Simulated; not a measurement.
**Relaxing Nb₂Te**

Theory: DFT PBE, scalar-relativistic, plane waves, PAW. Cutoff 420 eV, Γ-centred k mesh, Gaussian smearing, no spin polarisation in the final step.

Nb₂Te was placed on the rutile structure type (P4_2/mnm, No. 136), with Te in place of Ti, Nb in place of O, at a guessed volume.

```yaml
crystal:
  lattice:
    - [5.97489, 0.00000, 0.00000]
    - [0.00000, 5.97489, 0.00000]
    - [0.00000, 0.00000, 3.84844]
  atoms:
    - { symbol: Nb, position: [0.30600, 0.30600, 0.00000] }
    - { symbol: Nb, position: [0.19400, 0.80600, 0.50000] }
    - { symbol: Nb, position: [0.69400, 0.69400, 0.00000] }
    - { symbol: Nb, position: [0.80600, 0.19400, 0.50000] }
    - { symbol: Te, position: [0.00000, 0.00000, 0.00000] }
    - { symbol: Te, position: [0.50000, 0.50000, 0.50000] }
```

Cell and atoms relax at zero pressure; the relaxation can't lower the symmetry of the start. After a coarse first stage the cell is made exact in the group found at 0.06 Å.

Energies over the elements count from the elements' standard structures at the same level, with no empirical corrections.

Problem. What does it relax into?

Solution. It keeps P4_2/mnm (No. 136). The result has the rutile structure. Conventional cell: a = 5.679 Å, c = 4.626 Å. Nb is coordinated by 3 Te at 2.64–2.69 Å and 1 Nb at 2.76 Å; around Te lie 6 Nb at 2.64–2.69 Å.

```cif
data_structure
_symmetry_space_group_name_H-M 'P4_2/mnm'
_symmetry_Int_Tables_number 136
_cell_length_a 5.6789
_cell_length_b 5.6789
_cell_length_c 4.6262
_cell_angle_alpha 90.000
_cell_angle_beta 90.000
_cell_angle_gamma 90.000
_cell_volume 149.20
loop_
_atom_site_label
_atom_site_type_symbol
_atom_site_symmetry_multiplicity
_atom_site_Wyckoff_symbol
_atom_site_fract_x
_atom_site_fract_y
_atom_site_fract_z
_atom_site_occupancy
Nb1 Nb 4 f 0.32840 0.32840 0.00000 1
Te1 Te 2 a 0.00000 0.00000 0.00000 1
```

Problem. What are its volume, energy, density and gap?

Solution. The volume per atom is 24.87 Å³ and the density is 6.98 g/cm³. The energy over the elements is 0.96 eV/atom. The gap on the 8×8×8 mesh is 0 eV (a metal).

The final run used a 8×8×8 mesh on its 6-atom cell and 0.10 eV smearing. The k mesh leaves about 4 meV/atom of noise in metals. Spin–orbit coupling is left out. Symmetry constrained the relaxation, so the result can be a saddle point.

Cost: 3 runs of about 4.8 core-minutes in all, on Arm Neoverse V1 (shared hosts).